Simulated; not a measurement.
Rocksalt CsCl, relaxed with r2SCAN in a PAW code. The symmetry is Fm-3m (No. 225, cubic); a = 7.005 Å in the conventional setting, 42.96 Å³ an atom. Around Cs lie 6 Cl at 3.50 Å; around Cl lie 6 Cs at 3.50 Å.

The axes x, y and z are those of this cell:
```xyz
2
Lattice="0.0000 3.5023 3.5023 3.5023 0.0000 3.5023 3.5023 3.5023 0.0000" Properties=species:S:1:pos:R:3 pbc="T T T"
Cs    0.0000    0.0000    0.0000
Cl    3.5023    3.5023    3.5023
```

Unstrained: With PBE the valence top lies at X and the conduction bottom at Γ, 4.925 eV higher; the smallest vertical gap, at Γ, is 4.946 eV. The r2SCAN gap is indirect, 5.486 eV (X to Γ), below the direct gap of 5.510 eV at Γ. The HSE06 gap is indirect, 6.170 eV (X to Γ), below the direct gap of 6.198 eV at Γ. Meshes: PBE 6×6×6, r2SCAN 6×6×6, HSE06 4×4×4. Strains are changes of length per length, and xy shears are angles. After each strain the atoms were relaxed again with r2SCAN within the symmetry that the strain leaves, so tilts or polar shifts that break it weren't tested; points keep the names that they have in the unstrained zone. Spin-unpolarised throughout. Whether this structure exists isn't addressed.

(1) Estimate what xy shear, engineering strain (angle) +2.15 % does to the gap.

(2) Apply uniaxial -3.57 % along [111], other directions held. How far does the gap move, against the unstrained cell?

(3) Apply biaxial +3.97 % in x and y, z held. How far does the gap move, against the unstrained cell?

(4) Order the strained cells by their HSE06 gap, smallest first.
A. biaxial +3.97 % in x and y, z held
B. uniaxial -3.57 % along [111], other directions held
C. xy shear, engineering strain (angle) +2.15 %

Answers

(1) PBE: the gap goes from 4.925 to 4.918 eV (-0.007 eV). r2SCAN: the gap goes from 5.486 to 5.479 eV (-0.007 eV). HSE06: the gap goes from 6.170 to 6.163 eV (-0.007 eV). The r2SCAN energy rises by 0.2 meV an atom.

(2) PBE: the gap goes from 4.925 to 5.009 eV (+0.084 eV). r2SCAN: the gap goes from 5.486 to 5.567 eV (+0.081 eV). HSE06: the gap goes from 6.170 to 6.251 eV (+0.081 eV). The r2SCAN energy rises by 3.3 meV an atom.

(3) PBE: the gap goes from 4.925 to 4.663 eV (-0.262 eV). r2SCAN: the gap goes from 5.486 to 5.225 eV (-0.261 eV). HSE06: the gap goes from 6.170 to 5.894 eV (-0.276 eV). The r2SCAN energy rises by 13.3 meV an atom.

(4) A (5.89 eV), C (6.16 eV), B (6.25 eV).

The runs are scalar-relativistic, without spin-orbit coupling.

The meshes of the hybrids are coarse, so their gaps aren't converged to the digits shown.

Wall time of the runs with 2 atoms in the input: PBE single point (4 runs), 0.52 to 1.2 s each; r2SCAN single point (4 runs), 1.3 to 2.8 s each; HSE06 single point (4 runs), 16 to 23 s each. They ran on 2 to 4 threads of Arm Neoverse V1 (where recorded). Launch command of the longest: `dft run input.yaml --threads 4 --pin off --max-ram 3686MiB --backend cpu --events-out ev --progress --plain --runs-dir out`. Each time covers all that its run computed. Some hosts were shared, and the program was a development build.
